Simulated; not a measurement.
All numbers below come from DFT PBE, scalar-relativistic, plane waves, PAW. All cells share a 420 eV cutoff and Γ-centred k meshes spaced at most about 0.3 Å⁻¹ (about 0.25 or finer for metals, 2π included). No spin polarisation in the final relaxations.

All energies are static (0 K, no zero-point motion).

Two forms of HfSi5 were relaxed alike.

A.

Space group F-43m (No. 216). a = 7.109 Å, b = 7.109 Å, c = 7.109 Å, α = 90.00°, β = 90.00°, γ = 90.00°
| atom | site | symmetry | x | y | z |
| --- | --- | --- | --- | --- | --- |
| Hf | 4b | -43m | 0.5000 | 0.0000 | 0.0000 |
| Si | 16e | .3m | 0.3752 | 0.1248 | 0.3752 |
| Si | 4d | -43m | 0.2500 | 0.2500 | 0.7500 |

B.

Space group P-6m2 (No. 187). a = 3.561 Å, b = 3.561 Å, c = 9.561 Å, α = 90.00°, β = 90.00°, γ = 120.00°
```
atom  site  symmetry       x       y       z
  Hf    1e      -6m2  0.6667  0.3333  0.0000
  Si    2g       3m.  0.0000  0.0000  0.8080
  Si    2i       3m.  0.6667  0.3333  0.6795
  Si    1b      -6m2  0.0000  0.0000  0.5000
```

Question: Which is lower in energy, and by how much?

Answer: They are level within the accuracy (1 meV/atom apart, with B the lower in these runs). A has space group F-43m (No. 216), 15.0 Å³/atom and no gap on its mesh; B has space group P-6m2 (No. 187), 17.5 Å³/atom and no gap. Counting Si atoms around Hf (those within 1.25 times the shortest such distance or 1.15 times the sum of covalent radii; a plus sign parts nearer from farther groups), A has Hf 16 and B has Hf 6+2. A holds Si–Si bonds in all directions (shortest 2.51 Å); B holds Si–Si nets (shortest 2.39 Å). Even the lower one lies +0.10 eV/atom against the reference forms of the elements (uncorrected), so neither is stable at this level. In A, Hf is surrounded by 16 Si at 2.95–3.08 Å; Si on a site of symmetry 3m has 6 Si at 2.51–2.52 Å, 3 Si at 2.95 Å and 3 Hf at 2.95 Å; Si on a site of symmetry -43m has 12 Si at 2.95 Å and 4 Hf at 3.08 Å. In B, Hf is surrounded by 6 Si at 2.76 Å, 2 Si at 3.06 Å and 6 Hf at 3.56 Å; around Si on a site of symmetry 3m lie 3 Si at 2.39 Å, 3 Hf at 2.76 Å and 1 Si at 2.95 Å; Si on a second site of symmetry 3m is surrounded by 3 Si at 2.39 Å, 3 Si at 2.68 Å and 1 Hf at 3.06 Å; 1 more site not described. Both come from invented guesses.

For metals, differences of a few meV/atom aren't resolved. These runs have no spin–orbit coupling, which can matter for Hf. Cells relaxed within their symmetry can be saddle points.

Cost: of two of the runs behind this (PBE cell relaxation; inputs of 6 atoms), the shorter took 42 s of wall time and the longer 72 s, on one thread of AMD EPYC 7R32 (Zen 2). Launch command: `dft run input.yaml --threads 1 --pin off --max-ram 2560MiB --backend cpu --events-out ev --progress --plain --runs-dir out`. The hosts were shared, and the program was a development build.
